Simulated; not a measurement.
# AlN with Cr replacing Al: Gradients and hyperfine constants around a point defect

Defect: Cr replacing Al, neutral cell, 48 atoms; a supercell of AlN (wurtzite type, P6_3mc) built from an entry of the Crystallography Open Database (COD), with the ions relaxed around the defect (PBE).

```
Cr Al N
1.0
     9.33900    0.00000    0.00000
    -3.11300    5.39187    0.00000
     0.00000    0.00000    9.96200
Cr Al N
1 23 24
Cartesian
  -0.0096 1.8127 -0.0480
  -0.0010 1.8023 4.9863
  -1.5698 4.5019 0.0117
  -1.5573 4.4943 4.9707
  3.1155 1.7974 0.0020
  3.1158 1.7997 4.9761
  1.5749 4.5151 0.0045
  1.5615 4.4965 4.9768
  6.2245 1.7957 0.0035
  6.2277 1.7971 4.9767
  4.6710 4.4669 0.0046
  4.6726 4.4895 4.9749
  1.5557 0.9040 2.4863
  1.5665 0.8932 7.4549
  0.0045 3.6092 2.4856
  0.0042 3.6171 7.4650
  4.6717 0.9037 2.4908
  4.6732 0.9013 7.4730
  3.1123 3.5936 2.4904
  3.1162 3.5923 7.4716
  7.7805 0.8916 2.4848
  7.7730 0.8833 7.4613
  6.2290 3.5937 2.4920
  6.2311 3.5906 7.4673
  -0.0058 1.8084 1.9131
  -0.0020 1.8029 6.9067
  -1.5580 4.4994 1.9089
  -1.5587 4.4924 6.8683
  3.1132 1.7970 1.9036
  3.1174 1.7971 6.8753
  1.5634 4.5020 1.9055
  1.5659 4.4975 6.8762
  6.2293 1.7981 1.9039
  6.2284 1.7960 6.8760
  4.6709 4.4853 1.9053
  4.6747 4.4832 6.8734
  1.5533 0.9044 4.3933
  1.5918 0.8740 9.3509
  0.0029 3.5969 4.3923
  0.0126 3.6883 9.3630
  4.6711 0.9010 4.3898
  4.6776 0.9163 9.3724
  3.1146 3.5953 4.3895
  3.1097 3.5837 9.3721
  7.7871 0.8985 4.3929
  7.7272 0.8353 9.3575
  6.2285 3.5926 4.3891
  6.2344 3.5862 9.3703
```

Atoms are numbered from 1 in the order listed; like atoms form one site, named after its first atom.

The defect sits at fractional position (0.1110, 0.3362, 0.9952).

Level of theory: DFT, r2SCAN, plane waves and PAW, scalar-relativistic, collinear spin, 500 eV cutoff, Γ-centred 3×4×2 k-points, Fermi–Dirac smearing 0.01 eV. Start moments as typed (μB): 3 on each Cr, none on the rest.

Conventions: |V_zz| ≥ |V_yy| ≥ |V_xx|, η = (V_xx − V_yy)/V_zz, C_Q = eQV_zz/h.

Moments used: Q(53Cr) = -150.0 mb; Q(14N) = 20.44 mb; Q(27Al) = 146.6 mb.

A_iso = (2μ₀/3) g_e μB g_N μN ρ_s(0)/(2S h), the Fermi-contact part, from the all-electron spin density at the nucleus; none is given for heavy atoms that carry spin.

The last gradient column comes from a run on the pure host: its own cell of 4 atoms at the same lattice, r2SCAN, 12×12×7 k-points, ions relaxed with PBE. Small differences can come from the two k-meshes.

(1) List the sites by distance from the defect with their parameters.

## Answers

(1) The cell carries 3 unpaired electrons (S = 3/2).

```
site  atoms alike  distance (Å)  to the next image (Å)  V_zz (10²¹ V/m²)     η  C_Q (MHz)  V_zz (η) in the pure host  m (μB)  A_iso (MHz)
  Cr            1          0.00                   6.23              7.56  0.78      -27.4             Al 0.49 (0.00)    2.26  17.3 (53Cr)
 N38            1          1.94                   4.74              1.21  0.62      0.600              -0.028 (0.00)    0.00   -1.0 (14N)
 N40            1          1.95                   4.74             -1.34  0.40     -0.664              -0.028 (0.00)    0.01    2.3 (14N)
 N46            1          1.96                   6.42             -1.19  0.65     -0.589              -0.028 (0.00)    0.01    1.0 (14N)
 N25            1          1.96                   6.52              1.27  0.34      0.627              -0.028 (0.00)    0.00   -1.7 (14N)
 N26            1          3.01                   6.90              0.47  0.21      0.230              -0.028 (0.00)    0.00   -0.1 (14N)
Al16            1          3.04                   5.35              0.60  0.51       2.11                0.49 (0.00)    0.00   4.4 (27Al)
Al22            1          3.05                   6.91              0.62  0.51       2.20                0.49 (0.00)    0.00   4.7 (27Al)
Al14            1          3.06                   5.33              0.64  0.34       2.26                0.49 (0.00)    0.00   6.0 (27Al)
 Al9            1          3.11                   5.41              0.57  0.51       2.03                0.49 (0.00)    0.00   5.2 (27Al)
Al15            1          3.11                   5.40              0.65  0.17       2.31                0.49 (0.00)    0.00   7.6 (27Al)
Al21            1          3.11                   6.94              0.66  0.20       2.32                0.49 (0.00)    0.00   7.1 (27Al)
 Al6            1          5.84                   5.92              0.45  0.16       1.60                0.49 (0.00)    0.00   0.2 (27Al)
 N41            1          6.50                   6.50             -0.10  0.36     -0.051              -0.028 (0.00)    0.00    0.0 (14N)
```

The nearest sites are listed, then the nearest (where missing) and the farthest of each element: 14 of 48 sites, with |V_zz| up to 0.81 on the others.

Against the pure host, among the host's own atoms, the gradient tensor moves most on N40 at 1.95 Å, by 1.36 along its most changed direction (V_zz from -0.028 to -1.34); on N41, the farthest listed (6.50 Å), it moves by 0.08.

The impurity has 4 N at 1.94–1.96 Å; also 1 N at 3.01 Å.

The defect repeats with the cell of 48 atoms, so it feels its images. Al6 and N41 lie about as near to a second image as to the first, so V_zz and η there (zeros too) aren't those beside a lone defect. The program didn't check the stability of this electronic state in full, so a lower one may lie near. With these PAW files V_zz is typically within 2 to 3 % of all-electron values, but misses above 10 % occur on Al. With a gap of 0.7 eV on this mesh, small gradients can still move by 0.1 × 10²¹ V/m² or more as the k-mesh gets denser. At these positions the forces reach 0.3 eV/Å with r2SCAN. Semilocal functionals spread defect spins too far and underestimate core polarisation. Measured constants also hold orbital terms, which on transition-metal ions can be as large as the contact part and opposite in sign. On Cr A_iso is a small difference of large parts, and can be wrong severalfold and even in sign.

Timing: of two timed runs behind this (inputs of 4 to 48 atoms), the shorter needed 22 s of wall time and the longer 5.2 min, on 1 to 4 threads of Arm Neoverse N1 or Arm Neoverse V2. Launch command of the longer: `dft run input.yaml --threads 4 --pin off --max-ram 10240MiB --backend cpu --events-out ev --progress --plain --runs-dir out`. The machines were shared with other jobs. The program was a development build.
